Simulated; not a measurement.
**Calculated with an electronic-structure code: TiOsI₂N₂, settings compared**

Run with:

```bash
dft run input.yaml --threads 1 --pin off --max-ram 2560MiB --backend cpu --events-out ev --progress --plain --runs-dir out
```

The input file (plane waves):

```yaml
crystal:
  lattice:
    - [3.980531, -0.16754, -0.031473]
    - [-0.14943, 3.520332, 0.007228]
    - [-0.071515, 0.018414, 9.061562]
  atoms:
    - { symbol: "N", position: [0.011427, 0.950779, 0.965845] }
    - { symbol: "N", position: [0.499028, 0.501468, 0.027055] }
    - { symbol: Os, position: [0.999987, 0.448716, 0.090631] }
    - { symbol: Ti, position: [0.507572, 0.983074, 0.922399] }
    - { symbol: I, position: [0.026802, 0.009253, 0.309129] }
    - { symbol: I, position: [0.496794, 0.471148, 0.688603] }
kpoints:
  mp_grid: { grid: [5, 5, 2], shift: [0.0, 0.0, 0.0] }
magnetization:
  spin_polarized: true
scf:
  occupations: { method: methfessel_paxton, width: 0.0644 }
hamiltonian:
  pseudopotentials: { kind: paw }
  xc: pbe
total_charge: -1
basis:
  ecutwfc: 420
output:
  forces: true
  stress: true
  eigenvalues: true
```

Origin of the cell: a cell with a point defect, so it need not be a known compound.

Output of this run (shortened):

```
band count auto-derived: 46 (N_el = 73.0; filled up to band 37; 44 by the electrons, moments and atoms)
Pseudopotentials: kind: paw
Pseudopotential: N, paw, valence charge 5, recommended cutoff 420 eV (normal), N.paw
Pseudopotential: Os, paw, valence charge 16, recommended cutoff 420 eV (normal), Os.paw
Pseudopotential: Ti, paw, valence charge 12, recommended cutoff 420 eV (normal), Ti.paw
Pseudopotential: I, paw, valence charge 17, recommended cutoff 420 eV (normal), I.paw
Functional definition: PBE
  exchange = pbe_x(kappa = kappa, mu = beta*pi^2/3)
  correlation = pbe_c(beta = beta)
Crystal: 6 atoms, lattice volume = 126.743 Å³
Basis set: ecut = 420 eV, 2467 PW (Γ), exchange–correlation on 54×48×128 points (8 copies of the dense FFT grid, shifted against one another)
Bands: 46, of which v1, the nominal top of the filled ones, is band 37 counted from 1 (36 counted from 0)
[… 11 lines left out …]
Initial density: superposition of atomic densities (chi_scale 0.1, normalization cell, long waves kept (reshape's long-wave potential 0.43 eV rms))
Functional: x = pbe(κ = 0.804, μ = 0.219515), c = pbe(β = 0.066725)
SCF iter   1: F=—  HF=-29677.932830 eV  Δρ=8.86e-2  dr2=1.52e2  dr2_m=0.00e0  M=0.000 μB ∫|m|=0.000 μB  defer=1
SCF iter   2: F=—  HF=-29673.113714 eV  S|Δr|=    0.00e0  Δρ=4.98e-2  dr2=2.74e1  dr2_m=0.00e0  M=0.000 μB ∫|m|=0.000 μB  defer=82
SCF iter   3: F=—  HF=-29670.476324 eV  S|Δr|=    0.00e0  Δρ=2.74e-2  dr2=1.11e1  dr2_m=0.00e0  M=0.000 μB ∫|m|=0.000 μB  defer=73
SCF iter   4: F=—  HF=-29669.387181 eV  S|Δr|=    0.00e0  Δρ=2.44e-2  dr2=9.65e0  dr2_m=0.00e0  M=0.000 μB ∫|m|=0.000 μB  defer=75
SCF iter   5: F=—  HF=-29664.870682 eV  S|Δr|=    1.59e1  Δρ=6.12e-2  dr2=8.18e0  dr2_m=3.02e0  M=5.001 μB ∫|m|=5.001 μB  defer=81
[… 12 lines left out …]
SCF iter  18: F=—  HF=-29668.648891 eV  S|Δr|=    0.00e0  Δρ=8.55e-6  dr2=6.36e-7  dr2_m=7.37e-9  M=0.209 μB ∫|m|=0.217 μB  defer=167
SCF iter  19: F=—  HF=-29668.648891 eV  S|Δr|=    0.00e0  Δρ=5.29e-6  dr2=4.99e-7  dr2_m=3.81e-9  M=0.209 μB ∫|m|=0.217 μB  defer=167
SCF iter  20: F=—  HF=-29668.648891 eV  S|Δr|=    0.00e0  Δρ=4.01e-6  dr2=2.52e-7  dr2_m=8.43e-10  M=0.209 μB ∫|m|=0.217 μB  defer=167
SCF iter  21: F=—  HF=-29668.648891 eV  S|Δr|=    0.00e0  Δρ=1.35e-6  dr2=4.18e-8  dr2_m=8.56e-11  M=0.209 μB ∫|m|=0.217 μB
SCF iter  22: F=-29668.648891 eV  HF=-29668.648891 eV  S|Δr|=    0.00e0  Δρ=1.16e-6  dr2=1.29e-8  dr2_m=3.80e-11  M=0.209 μB ∫|m|=0.217 μB
SCF 1 converged in 22 iterations: F = -29668.648891 eV  dr2 = 1.29e-8
this state was not tested for a lower state beside it, because cold or Methfessel-Paxton smearing, or corrected tetrahedra, fill the levels in a way that the test cannot read (fill_not_monotonic; see scf.lower_state_search)
SCF converged after 22 iterations
Magnetization: 0.2095 μB (36.6047 up, 36.3953 down)
Absolute magnetization: 0.2173 μB (∫|ρ↑−ρ↓|, with the PAW one-centre terms)
Spin contamination: 0.0005 ħ² per cell (⟨S²⟩ above its minimum at these occupations)
Per-site moments (μB) at R_I (Å): [(0.024354, 0.831344), (0.006951, 0.799575), (0.080784, 0.854652), (0.007789, 0.799575), (0.014314, 1.037308), (0.000395, 1.124038)]
Free energy (F): -29668.648891 eV
Harris-Foulkes:  -29668.648891 eV  (|F-HF|=1.05e-8)
Internal energy: -29668.650004 eV  (E = F + TS)
E sigma→0 (E₀):  -29668.649169 eV
Entropy (-TS):   0.001113 eV (0.185 meV/atom)
Fermi energy:    10.567081 eV
--- Per-component energies (eV) ---
  E_band       = -1145.475712
  E_kinetic    = 1494.813741
  E_local      = -8818.941247  (includes V_loc(G=0)·N_el)
  E_nonlocal   = -82.568572
  E_hartree    = 4172.047112
  E_xc         = -750.755541
  E_vxc        = -829.416707  (∫ρ·V_xc dr)
  E_paw        = -19947.965201  (= ΣΔE_a)
  E_vpaw       = -1253.456550  (= ΣTr[D̂ρ^β])
  E_aug_tail   = 0.000223  (compensation charges beyond the density's cutoff)
  E_ewald      = -5735.280519
  E_smearing   = 0.001113  (= −TS)
[… 5 lines left out …]
  atom   2  N      0.098609    -0.496449     1.205968
  atom   3  Os    -0.280032     0.484643    -1.897652
  atom   4  Ti     0.261680     0.708169     1.616103
  atom   5  I     -0.037300    -1.314809     1.454306
  atom   6  I      0.016260     0.276649    -1.251367
  max |Σ_I F_I| component: 1.47e-4 eV/Å
--- Stress (GPa, compression-positive) ---
       -0.123339       1.382010      -0.507701
        1.382010       5.729089      -5.874979
       -0.507701      -5.874979       6.023676
  P = ⅓ Tr σ = 3.8765 GPa (38.765 kbar)
```

The same input was run again with these changes:

1. `hamiltonian.hubbard` default → { sites: [{ species: Os, l: d, u_eff: 3.0 }], double_counting: fll }
2. `hamiltonian.dispersion` default → d3bjatm
3. `basis.xc_grid` default → 2; `hamiltonian.dispersion` default → d4; `kpoints.mp_grid.grid` [5, 5, 2] → [4, 4, 2]

```json
{"run": "base", "end": "converged", "SCF iterations": "22", "P (GPa)": "–", "max force component (eV/Å)": "1.898", "gap on mesh (eV)": "–", "moment (μB)": "0.21", "ΔE(σ→0) (meV/atom)": "0"}
{"run": "1", "end": "converged", "SCF iterations": "25", "P (GPa)": "–", "max force component (eV/Å)": "1.508", "gap on mesh (eV)": "none", "moment (μB)": "0.60", "ΔE(σ→0) (meV/atom)": "–"}
{"run": "2", "end": "converged", "SCF iterations": "22", "P (GPa)": "–", "max force component (eV/Å)": "1.922", "gap on mesh (eV)": "–", "moment (μB)": "0.21", "ΔE(σ→0) (meV/atom)": "–"}
{"run": "3", "end": "converged", "SCF iterations": "23", "P (GPa)": "–", "max force component (eV/Å)": "1.627", "gap on mesh (eV)": "none", "moment (μB)": "0.39", "ΔE(σ→0) (meV/atom)": "–"}
```

Energies are compared only where functional, datasets, charge and starting cell are the same.

Not properties of the system: run 3 (too coarse or loose: `kpoints.mp_grid.grid` = [4, 4, 2]).

Caveats of the base run: charged cell with a uniform background, whose pressure depends on convention; no spin-orbit coupling, though heavy elements are present; spin is on but no moment was typed; the k mesh is coarse if the cell is a metal.

Run 1: one start, so the magnetic state may not be the lowest.
Run 3: one start, so the magnetic state may not be the lowest.

Time of the base run: 63 s on 1 thread of Arm Neoverse V1, on a shared host, peak memory 0.51 GiB, from the program's own first density.
